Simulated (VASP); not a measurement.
## NaF: relaxation of the atoms with LDA

The system is NaF, a slab with vacuum.

```xyz
12
Lattice="3.1797 0.0000 0.0000 0.0000 3.1797 0.0000 0.0000 0.0000 25.2421" Properties=species:S:1:pos:R:3 pbc="T T T"
Na    0.0000    0.0000    7.0000
Na    1.5899    1.5899    9.2484
Na    0.0000    0.0000   11.4968
Na    1.5899    1.5899   13.7453
Na    0.0000    0.0000   15.9937
Na    1.5899    1.5899   18.2421
F     1.5899    1.5899    7.0000
F     0.0000    0.0000    9.2484
F     1.5899    1.5899   11.4968
F     0.0000    0.0000   13.7453
F     1.5899    1.5899   15.9937
F     3.1797    3.1797   18.2421
```

The cell was built by a generator and needn't be a form met in nature.

```json
{"Program": "VASP 6.6.1", "Task": "relaxation of the atoms", "Functional": "LDA", "Potentials or basis": "VASP PAW LDA potentials, release 64 (Na_pv, F)", "Cutoff": "520 eV", "k mesh": "8 × 8 × 1", "Occupations": "gaussian, width 0.03 eV", "Spin": "no spin polarisation", "Dipole correction": "yes", "Further INCAR settings": "ALGO = Normal; EDIFF = 1e-07; IBRION = 2; EDIFFG = -0.01; NSW = 90"}
```

* Energy gained by relaxing: 0.1 meV/atom
* Ionic steps: 8
* Largest force after relaxing: 0.009 eV/Å
* Band gap on the k mesh: 6.00 eV, direct

Forces in eV/Å, atoms in the order of the input:
```
Na   0.000  0.000 -0.007
Na   0.000  0.000  0.000
Na   0.000  0.000 -0.008
Na   0.000  0.000  0.008
Na   0.000  0.000  0.000
Na   0.000  0.000  0.007
F    0.000  0.000 -0.004
F    0.000  0.000 -0.009
F    0.000  0.000  0.005
F    0.000  0.000 -0.005
F    0.000  0.000  0.009
F    0.000  0.000  0.004
```

The path:
```csv
step,energy change (eV),largest force (eV/Å),pressure (GPa)
1,0.0000,0.0677,-0.39
2,-0.0006,0.0446,-0.39
3,-0.0009,0.0234,-0.39
4,-0.0010,0.0134,-0.39
5,-0.0010,0.0181,-0.40
6,-0.0011,0.0104,-0.40
7,-0.0011,0.0101,-0.40
8,-0.0012,0.0087,-0.41
```

Final structure:
```
CELL_PARAMETERS angstrom
3.17975 0.00000 0.00000
0.00000 3.17975 0.00000
0.00000 0.00000 25.24210
ATOMIC_POSITIONS crystal
Na 0.00000 0.00000 0.27741
Na 0.50000 0.50000 0.36613
Na 0.00000 0.00000 0.45547
Na 0.50000 0.50000 0.54453
Na 0.00000 0.00000 0.63387
Na 0.50000 0.50000 0.72259
F 0.50000 0.50000 0.27675
F 0.00000 0.00000 0.36629
F 0.50000 0.50000 0.45536
F 0.00000 0.00000 0.54464
F 0.50000 0.50000 0.63371
F 0.00000 0.00000 0.72325
```

Levels at points of the mesh, in eV from the valence-band top:
| k point | band 40 | band 41 | band 42 | band 43 | band 44 | band 45 |
| --- | --- | --- | --- | --- | --- | --- |
| (0.00, 0.00, 0.00) | -0.02 | 0.00 | 0.00 | 6.00 | 6.08 | 6.88 |
| (0.50, 0.00, 0.00) | -0.28 | -0.15 | -0.15 | 9.64 | 9.64 | 9.91 |
| (0.50, 0.50, 0.00) | -0.52 | -0.23 | -0.23 | 12.63 | 12.63 | 13.01 |

It took 5.1 min on 4 MPI ranks on Intel(R) Xeon(R) Platinum 8259CL CPU @ 2.50GHz (Skylake/Cascade Lake), on a shared host, peak memory 0.34 GiB a rank.
